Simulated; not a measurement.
**Zr3AlN4, before and after**

The guess for Zr3AlN4 was proposed by analogy with related compounds (R-3m, No. 166). Its size is a guess.

start.cif

```cif
data_structure
_symmetry_space_group_name_H-M 'P 1'
_symmetry_Int_Tables_number 1
_cell_length_a 10.9678
_cell_length_b 10.9678
_cell_length_c 10.9678
_cell_angle_alpha 17.358
_cell_angle_beta 17.358
_cell_angle_gamma 17.358
_cell_volume 102.47
loop_
_atom_site_label
_atom_site_type_symbol
_atom_site_fract_x
_atom_site_fract_y
_atom_site_fract_z
_atom_site_occupancy
Zr1 Zr 0.50000 0.50000 0.50000 1
Zr2 Zr 0.25000 0.25000 0.25000 1
Zr3 Zr 0.75000 0.75000 0.75000 1
Al1 Al 0.00000 0.00000 0.00000 1
N1 N 0.87300 0.87300 0.87300 1
N2 N 0.12700 0.12700 0.12700 1
N3 N 0.62400 0.62400 0.62400 1
N4 N 0.37600 0.37600 0.37600 1
```

Level of theory: DFT PBE, scalar-relativistic, plane waves, PAW. Cutoff 420 eV, Gaussian smearing, Γ-centred meshes. Cell and atoms relax first on a coarse mesh, the cell is then made exact in the group found at 0.06 to 0.08 Å, and last on a converged mesh; the steps can't lower the symmetry of their start. No spin polarisation.

end.cif

```cif
data_structure
_symmetry_space_group_name_H-M 'P 1'
_symmetry_Int_Tables_number 1
_cell_length_a 10.6322
_cell_length_b 10.6322
_cell_length_c 10.6322
_cell_angle_alpha 17.086
_cell_angle_beta 17.086
_cell_angle_gamma 17.086
_cell_volume 90.52
loop_
_atom_site_label
_atom_site_type_symbol
_atom_site_fract_x
_atom_site_fract_y
_atom_site_fract_z
_atom_site_occupancy
Zr1 Zr 0.50000 0.50000 0.50000 1
Zr2 Zr 0.25187 0.25187 0.25187 1
Zr3 Zr 0.74813 0.74813 0.74813 1
Al1 Al 0.00000 0.00000 0.00000 1
N1 N 0.87685 0.87685 0.87685 1
N2 N 0.12315 0.12315 0.12315 1
N3 N 0.63121 0.63121 0.63121 1
N4 N 0.36879 0.36879 0.36879 1
```

The symmetry stays R-3m (No. 166). The volume per atom shrinks by 11.7 %, from 12.8 to 11.3 Å³. The shortest distance goes from 2.30 Å (Zr–N) to 2.14 Å (Al–N).

```
Volume per atom                             : 11.32 Å³
Density                                     : 6.54 g/cm³
Energy over the elements                    : −1.47 eV/atom
Gap on the 12×12×12 mesh of the 8-atom cell : 0 eV (a metal)
```

The zero of energy is the elements' standard structures at the same level (N₂ as a molecule); no fitted shifts are applied. It lies below the elements, which doesn't yet make it stable against other compounds or structures.

The last run used Gaussian smearing of 0.10 eV. A later test with randomly moved atoms came back to the same energy, though modes that don't fit the test's cell weren't probed.

Wall time of the runs with 8 atoms in the input, where recorded: PBE single point, 11 s; PBE cell relaxation (3 runs), 11 to 67 s each. They ran on one thread of Intel Xeon 6975P-C (Granite Rapids). Launch command: `dft run input.yaml --threads 1 --pin off --max-ram 2560MiB --backend cpu --events-out ev --progress --plain --runs-dir out`. Each time covers all that its run computed. The hosts were shared with other jobs. The program was a development build.
